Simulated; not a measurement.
Ca₂CdSb₂, single run

The input file (plane waves):

```yaml
crystal:
  lattice:
    - [4.48343, 0.0, 0.0]
    - [2.241715, -8.572718, 0.0]
    - [0.0, 0.0, -7.418336]
  atoms:
    - { symbol: Ca, position: [0.30024, 0.39952, 0.4339] }
    - { symbol: Ca, position: [0.69976, 0.60048, 0.9339] }
    - { symbol: Ca, position: [0.46813, 0.06374, 0.77097] }
    - { symbol: Ca, position: [0.53187, 0.93626, 0.27097] }
    - { symbol: Cd, position: [0.09918, 0.80164, 0.60716] }
    - { symbol: Cd, position: [0.90082, 0.19836, 0.10716] }
    - { symbol: Sb, position: [0.06407, 0.87186, 0.98353] }
    - { symbol: Sb, position: [0.93593, 0.12814, 0.48353] }
    - { symbol: Sb, position: [0.32003, 0.35994, 0.99999] }
    - { symbol: Sb, position: [0.67997, 0.64006, 0.49999] }
  symmetry: { tolerance: 0.0003 }
kpoints:
  mp_grid: { grid: [0, 4, 3], shift: [0, 0, 0] }
magnetization:
  spin_polarized: false
scf:
  occupations: { method: fermi_dirac }
  max_iter: 50
hamiltonian:
  pseudopotentials: { kind: paw }
  xc: r2scan
basis:
  ecutwfc: 500
output:
  forces: true
  stress: true
  eigenvalues: true
```

Run with:

```bash
dft run input.yaml --threads 1 --pin off --max-ram 2560MiB --backend cpu --events-out ev --progress --plain --runs-dir out
```

Origin of the cell: a known structure type with other elements, at an estimated volume, so it need not be a known compound.

Output:

```
Error: invalid value for `kpoints.mp_grid.grid`: each dimension must be in 1..=255
```

Problem. What is wrong with this input?

Solution. It holds a mesh with a zero: `kpoints.mp_grid.grid` typed as [0, 4, 3]. The program refused the input.

The run behind this (10 atoms in its input) lasted 0.28 s of wall time on one thread (processor not recorded). The program was a development build.
